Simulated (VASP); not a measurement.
Input of a VASP 6.6.1 run:

The input INCAR:

```
ALGO     = Normal         # electronic algorithm
EDIFF    = 1E-7           # SCF threshold, eV
EDIFFG   = -0.005         # ionic threshold
ENCUT    = 520            # plane-wave cutoff, eV
GGA      = PE             # functional
IBRION   = 2              # ionic algorithm
ISIF     = 2              # what is computed and relaxed
ISMEAR   = 0              # smearing method
ISYM     = 0            
LASPH    = True           # aspherical terms in the spheres
LCHARG   = False          # write CHGCAR
LREAL    = False          # projectors in reciprocal space
LWAVE    = False          # write WAVECAR
NELM     = 100            # most SCF steps
NSW      = 90             # ionic steps
PREC     = Accurate       # precision mode
SIGMA    = 0.02           # smearing width, eV
```

Contents of KPOINTS:

```
k-points
0
Gamma
  1 1 1
```

Contents of POSCAR:

```
F
1.0
   10.0000000000      0.0000000000      0.0000000000
    0.0000000000     10.5000000000      0.0000000000
    0.0000000000      0.0000000000     11.0000000000
F
2
Direct
    0.5000000000      0.5000000000      0.4359090900
    0.5000000000      0.5000000000      0.5640909100
```

Potentials or basis: VASP PAW PBE potentials, release 64 (F).

Launch:

```console
$ cat potpaw_PBE.64/F/POTCAR > POTCAR
$ mpirun -np 1 vasp_std > vasp.out
```

Q: What does it give for the energy gained by relaxing?

A: 1.9 meV/atom.

Q: Predict the gap between the frontier levels.

A: 3.41 eV.

Final structure:
```
F
1.0
    10.00000    0.00000    0.00000
     0.00000   10.50000    0.00000
     0.00000    0.00000   11.00000
F
2
Direct
  0.50000 0.50000 0.43525
  0.50000 0.50000 0.56475
```

Expect the measured gap to be larger: semilocal functionals such as PBE lack the derivative discontinuity.

Time and hardware: the PBE relaxation behind this (2 atoms in its input) took 2.6 min of wall time on one MPI rank of Intel Xeon 6975P-C (Granite Rapids). The host was shared, so the time is rough.
